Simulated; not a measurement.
LaSb: levels along high-symmetry lines

```
CELL_PARAMETERS angstrom
0.00000 3.27528 3.27528
3.27528 0.00000 3.27528
3.27528 3.27528 0.00000
ATOMIC_POSITIONS crystal
La 0.00000 0.00000 0.00000
Sb 0.50000 0.50000 0.50000
```

Atom numbers follow the list: La1, Sb2.

The structure comes from a relaxation in the same program, started in the rocksalt type, and has space group Fm-3m. Whether it is a known phase or the ground state wasn't checked.

Level of theory: DFT, PBE, all-electron LAPW, Dirac equation with spin-orbit coupling.

Settings: a Γ-centred 11×11×11 k mesh, Fermi–Dirac smearing of 0.03 eV, basis error target 0.5 meV/atom, no spin polarisation.

Points in fractions of the reciprocal vectors of this cell: Γ (0, 0, 0), X (0.5, 0, 0.5), U (0.625, 0.25, 0.625), K (0.375, 0.375, 0.75), L (0.5, 0.5, 0.5), W (0.5, 0.25, 0.75). The path joins them by straight lines in the order Γ–X–U–K–Γ–L–W–X; legs that retrace an earlier one aren't tabulated. Energies are in eV from the Fermi level.

Problem. List the levels at X between -20 and 1.5 eV.

Solution. -18.10 (×2), -15.75 (×2), -15.65 (×2), -8.37 (×2), -1.60 (×2), -0.61 (×2), -0.26 (×2), -0.15 (×2).

Problem. List the levels at Γ between -20 and 1.5 eV.

Solution. -18.01 (×2), -15.54 (×4), -8.93 (×2), -0.28 (×2), 0.29 (×4), 1.19 (×4), 1.28 (×2).

Problem. List the levels at U between -20 and 1.5 eV.

Solution. -18.10 (×2), -15.74 (×2), -15.65 (×2), -8.12 (×2), -1.93 (×2), -1.56 (×2), -1.04 (×2), 0.97 (×2).

Problem. What is the band gap?

Solution. None at this level of theory (metallic, semimetallic, or a small gap that the functional closes).

Timing: the run behind this (2 atoms in its input) needed 3.2 min on one thread of Arm Neoverse V2, with a peak memory of 0.68 GiB. Launch command: `dft run input.yaml --threads 1 --pin off --max-ram 2048MiB --backend cpu --events-out ev --progress --plain --runs-dir out`. The host was shared, so the time is rough. The program was a development build.
